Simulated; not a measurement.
## AlGaO3 (R3c)

Level of theory: DFT PBE, scalar-relativistic, plane waves, PAW.

Settings: cutoff 420 eV, Γ-centred mesh 6×6×6 on the computed 10-atom cell, Gaussian smearing of 0.02 eV; no spin polarisation.

The structure is relaxed at this level of theory with its symmetry kept, and needn't be the ground state of this composition.

```
Al Ga O
1.0
     2.46673    1.42417    4.44579
    -2.46673    1.42417    4.44579
     0.00000   -2.84833    4.44579
Al Ga O
2 2 6
Direct
  0.35053 0.35053 0.35053
  0.85053 0.85053 0.85053
  0.14113 0.14113 0.14113
  0.64113 0.64113 0.64113
  0.23347 0.56651 0.95837
  0.56651 0.95837 0.23347
  0.95837 0.23347 0.56651
  0.73347 0.45837 0.06651
  0.45837 0.06651 0.73347
  0.06651 0.73347 0.45837
```

| Property | Result |
| --- | --- |
| Space group | R3c (No. 161) |
| Volume per atom | 9.37 Å³ |
| Formation energy from the elements' standard states (uncorrected) | -2.379 eV/atom |
| Kohn–Sham band gap | 3.65 eV |
| Orbital (Löwdin) character of the top 1 eV of the valence band | O 2p 95 % |
| Orbital (Löwdin) character of the lowest 1 eV of the conduction band | Ga 4s 38 %, O 2s 28 %, O 2p 19 % |
| Bader charge by site (e) | Al (2 in the cell) 2.55, Ga (2 in the cell) 1.89, O (6 in the cell) -1.48 |

The cell was found from a structure generator's guess, not taken from experiment. Kohn–Sham gaps at this level usually fall short of measured ones. Löwdin shares on free-atom orbitals overweight diffuse shells in the empty bands.

Wall time of the runs with 10 atoms in the input, where recorded: PBE cell relaxation, 27 s; PBE single point, 3.6 min. They ran on one thread of Intel Xeon Platinum 8259CL (Skylake/Cascade Lake). Launch command: `dft run input.yaml --threads 1 --pin off --max-ram 2560MiB --backend cpu --events-out ev --progress --plain --runs-dir out`. This isn't a like-for-like benchmark. The hosts were shared, and the program was a development build.
